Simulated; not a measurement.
An ordered 4-atom cell of GaBAs2 on the zincblende lattice (P-4m2), relaxed with r2SCAN: 6 runs in a plane-wave code, each a calculation of independent-particle optics. Space group P-4m2 (No. 115), tetragonal; a = 3.662 Å, c = 5.355 Å in the conventional setting, 17.95 Å³ an atom. B has 4 As at 2.16 Å; As has 2 B at 2.16 Å and 2 Ga at 2.39 Å; Ga has 4 As at 2.39 Å. Note: simulated data, non-magnetic, for a generated structure that need not be the stable one.

```yaml
crystal:
  lattice:
    - [3.66157, 0.00000, 0.00000]
    - [0.00000, 3.66157, 0.00000]
    - [0.00000, 0.00000, 5.35475]
  atoms:
    - { symbol: B, position: [0.00000, 0.00000, 0.00000] }
    - { symbol: As, position: [0.00000, 0.50000, 0.21397] }
    - { symbol: Ga, position: [0.50000, 0.50000, 0.50000] }
    - { symbol: As, position: [0.50000, 0.00000, 0.78603] }
```

On meshes this coarse, single peaks can be features of the mesh. No local fields, no excitons; the zone sum runs over the cells of the mesh, and ε∞ includes the bands left out of the spectrum. Up to four peaks are listed, those above 15 % of the tallest and inside the complete range; the four can differ from row to row. Rows marked drawn have settings drawn at random (some not listed).

```tsv
functional	k mesh	broadening (eV)	scissors (eV)	range (eV)	settings	direct gap on the mesh before scissors (eV)	ε∞ xx	ε∞ yy	ε∞ zz	complete up to (eV)	tallest peaks of mean ε₂ (eV)
PBE	6×6×4	0.1	0.00	0–12	chosen	0.69	12.98	12.98	13.29	12.0	4.25 4.65
r2SCAN	6×6×4	0.1	0.00	0–12	chosen	0.96	11.20	11.20	11.59	12.0	4.65 5.10
PBE	6×6×4	0.1	0.67 (to HSE06)	0–12	chosen	0.69	11.15	11.15	11.49	12.0	4.90 5.35
r2SCAN	6×6×4	0.05	1.50	2–15	drawn	0.96	8.64	8.64	8.95	15.0	6.20 6.60
r2SCAN	6×6×4	0.4	2.50	0–20	drawn	0.96	7.67	7.67	7.94	20.0	7.40
PBE	4×4×4	0.05	1.50	0.5–10	drawn	0.69	9.65	9.65	9.96	10.0	5.80 6.10
```

The fundamental gap is indirect (0.51 eV with PBE on 6×6×4); the table holds the direct one.

The runs are scalar-relativistic, without spin-orbit coupling.

Time and hardware: 6 timed runs behind this (inputs of 4 atoms) took 15 to 32 s of wall time each (median 23 s), on 4 threads of Arm Neoverse V2. Launch command: `dft run input.yaml --threads 4 --pin off --max-ram 3686MiB --backend cpu --events-out ev --progress --plain --runs-dir out`. The hosts were shared, and the program was a development build.
